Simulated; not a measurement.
## Structure search for LaF

Theory: DFT PBE, scalar-relativistic, plane waves, PAW. All cells share a 420 eV cutoff and Γ-centred k meshes spaced at most about 0.3 Å⁻¹ (about 0.25 or finer for metals, 2π included). No spin polarisation.

Formation energies are uncorrected and refer to the elements' standard structures at the same level (F₂ as a molecule).

All energies are static (0 K, no zero-point motion). Larger cells and other orderings weren't all tried, so the list isn't exhaustive.

Invented guesses were relaxed alike, and ends that match in structure were merged. ΔE counts from the first row. Coordination counts F atoms around La (those within 1.25 times the shortest such distance or 1.15 times the sum of covalent radii). The ends were matched against large subsets of the Crystallography Open Database and the Materials Project, so a missing match doesn't prove that a structure is unreported.

```tsv
#	reached from	type and space group	atoms	Å³/atom	coordination	ΔE (meV/atom)	gap on mesh (eV)	in databases
1	BaO type (P6_3/mmc)	anti-nickel arsenide, P6_3/mmc (No. 194)	4	20.2	La 6	0	0.00	no match
2	SrS type (Fm-3m)	rock salt, Fm-3m (No. 225)	2	18.9	La 6	12	0.00	no match
3	ZnTe type (F-43m)	zinc blende, F-43m (No. 216)	2	25.6	La 4	34	0.00	no match
4	random cell	P4/mmm (No. 123)	2	23.6	La 4	128	0.00	no match
5	LiIr type (P-6m2)	tungsten carbide, P-6m2 (No. 187)	2	20.5	La 6	215	0.00	no match
```

The lowest: Space group P6_3/mmc (No. 194), hexagonal, a = 4.035 Å, c = 5.740 Å. Around La lie 6 F at 2.74 Å; around F lie 6 La at 2.74 Å and 2 F at 2.87 Å. Its energy over the elements is −2.38 eV/atom. It lies below the elements, which doesn't yet make it stable against other compounds or structures. An observed structure of this formula, if there is one, may be missing.

```xyz
4
Lattice="4.0354 0.0000 0.0000 -2.0177 3.4948 0.0000 0.0000 0.0000 5.7400" Properties=species:S:1:pos:R:3 pbc="T T T"
La    0.0000    2.3298    1.4350
La    2.0177    1.1649    4.3050
F     0.0000    0.0000    2.8700
F     0.0000    0.0000    0.0000
```

The second: Space group Fm-3m (No. 225), cubic, a = 5.328 Å. La has 6 F at 2.66 Å; around F lie 6 La at 2.66 Å. Counting F atoms around La, the first and the second both have La 6. Shaken at random and relaxed again, row 1 came back. Shaken at random and relaxed again, row 4 came back. Cells without such a test can be saddle points. Some types were kept out of the candidates beforehand, so the set may lack a known form.
